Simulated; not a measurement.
## Trial structures of TiGe₂: starts and ends

All numbers below come from DFT PBE, scalar-relativistic, plane waves, PAW. Settings: cutoff 420 eV, Γ-centred meshes spaced at most about 0.3 Å⁻¹, and about 0.25 Å⁻¹ or finer for metals (2π included), Gaussian smearing. Collinear spin in cells that started with moments and kept them past the coarse steps, no spin elsewhere.

Each guess was relaxed in cell and atoms at zero pressure, within the symmetry of its start. Temperature and zero-point effects are left out. Coordination counts Ge atoms around Ti (those within 1.25 times the shortest such distance or 1.15 times the sum of covalent radii; a plus sign parts nearer from farther groups).

```csv
guess,made from,start group,V start (Å³/atom),end group,V end (Å³/atom),coordination at the end,gap on mesh (eV),largest moment (μB),E over the lowest end (meV/atom)
1,random cell,R-3m,19.9,?,?,?,?,?,?
2,BaSn2 type,P-3m1,20.5,P6/mmm,16.8,Ti 12,0,-,227
3,NbO2 type,P4_2/mnm,18.3,P4_2/mnm,21.9,Ti 6,0,0.0,430
4,ZrS2 type,P-3m1,19.6,P-3m1,17.1,Ti 6,0,-,198
5,random cell,P4/mmm,17.4,P4/mmm,19.4,Ti 8,0,-,91
6,Ga2Cu type,P4/mmm,16.1,P4/mmm,17.3,Ti 8,0,-,0
7,Y2In type,P6_3/mmc,20.5,P6_3/mmc (Ni2In),17.2,Ti 5+6,0,-,271
```

Guess 1 as it starts:

```cif
data_structure
_symmetry_space_group_name_H-M 'R-3m:H'
_symmetry_Int_Tables_number 166
_cell_length_a 3.9301
_cell_length_b 3.9301
_cell_length_c 13.4213
_cell_angle_alpha 90.000
_cell_angle_beta 90.000
_cell_angle_gamma 120.000
_cell_volume 179.53
loop_
_atom_site_label
_atom_site_type_symbol
_atom_site_symmetry_multiplicity
_atom_site_Wyckoff_symbol
_atom_site_fract_x
_atom_site_fract_y
_atom_site_fract_z
_atom_site_occupancy
Ti1 Ti 3 a 0.00000 0.00000 0.00000 1
Ge1 Ge 6 c 0.33333 0.66667 0.00638 1
```

Q: Fill in the missing row: what does this guess relax into, and where does it rank?

A: It ends in space group R-3m (No. 166), with a = 4.399 Å, c = 10.590 Å, 19.7 Å³/atom and no gap; its coordination is Ti 8, with moments up to 0.4 μB. It lies 0.38 eV/atom over the lowest end, above guess 7 and below guess 3. Counting Ge atoms around Ti, this end and the lowest (guess 6) both have Ti 8. The lowest (guess 6) holds Ge–Ge pairs (shortest 2.51 Å); in this end the shortest Ge–Ge distance is 3.06 Å.

Space group R-3m:H (No. 166). a = 4.399 Å, b = 4.399 Å, c = 10.590 Å, α = 90.00°, β = 90.00°, γ = 120.00°
| atom | site | symmetry | x | y | z |
| --- | --- | --- | --- | --- | --- |
| Ti | 3a | -3m | 0.0000 | 0.0000 | 0.0000 |
| Ge | 6c | 3m | 0.3333 | 0.6667 | 0.9192 |

The zero of energy is the elements' standard structures at the same level; no fitted shifts are applied.

Q: Is the lowest end bound against the elements?

A: Yes: its formation energy is −0.32 eV/atom. Whether it is stable depends on the other phases of the system, which aren't compared here.

The magnetic state reached may not be the lowest. Cells relaxed within their symmetry can be saddle points. The part of the Crystallography Open Database at hand lists TiGe2 in space group No. 70, which no cell shown has. Some structure types and database cells were kept out of the candidates from the start, so a known form may be missing.

Timing: 7 of the runs behind this (PBE cell relaxation; inputs of 3 to 6 atoms) took 61 s to 6.9 min of wall time each (median 1.8 min), on one thread of Arm Neoverse V1. Launch command: `dft run input.yaml --threads 1 --pin off --max-ram 2560MiB --backend cpu --events-out ev --progress --plain --runs-dir out`. The hosts were shared with other jobs. The program was a development build.
